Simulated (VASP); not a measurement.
Runs of VASP 6.6.1 on MoS2. The cell holds a slab with vacuum, 3 atoms: a = 3.128 Å, b = 3.152 Å, c = 20.000 Å, α = 90.00°, β = 90.00°, γ = 119.75°. 

```tsv
task	level	potentials or basis	spin	cell	cutoff (eV)	gap on the mesh (eV)	largest force (eV/Å)
single point	PBE	VASP PAW PBE potentials, release 64 (Mo_sv, S)	SOC, no magnetisation	as given	520	-	0.02
relaxation of the atoms	LDA	VASP PAW LDA potentials, release 64 (Mo_sv, S)	off	atoms relaxed	520	1.78	-
relaxation of the atoms	PBE	VASP PAW PBE potentials, release 64 (Mo_sv, S)	off	atoms relaxed	520	(a)	0.02
relaxation of the atoms	r2SCAN	VASP PAW PBE potentials, release 64 (Mo_sv, S)	off	atoms relaxed	520	1.92	-
```

Alike in all rows: k mesh 12 × 12 × 1; smearing fermi-dirac 0.05 eV.

**Question.** Fill in the values left out.

**Answer.** (a) 1.83.

Caveats: the PAW data sets were made with another functional, which shifts forces and pressure a little (some runs).

A k mesh can miss the band edges, and rows without SOC leave out spin-orbit coupling on Mo.

Wall times with 3 atoms in the input: LDA relaxation, 47 s; PBE relaxation, 66 s; PBE single point with spin-orbit coupling, 5.7 min; r2SCAN relaxation, 6.7 min. They ran on 4 MPI ranks of Intel Xeon 6975P-C (Granite Rapids). Each time covers all that its run computed. The hosts were shared with other jobs.
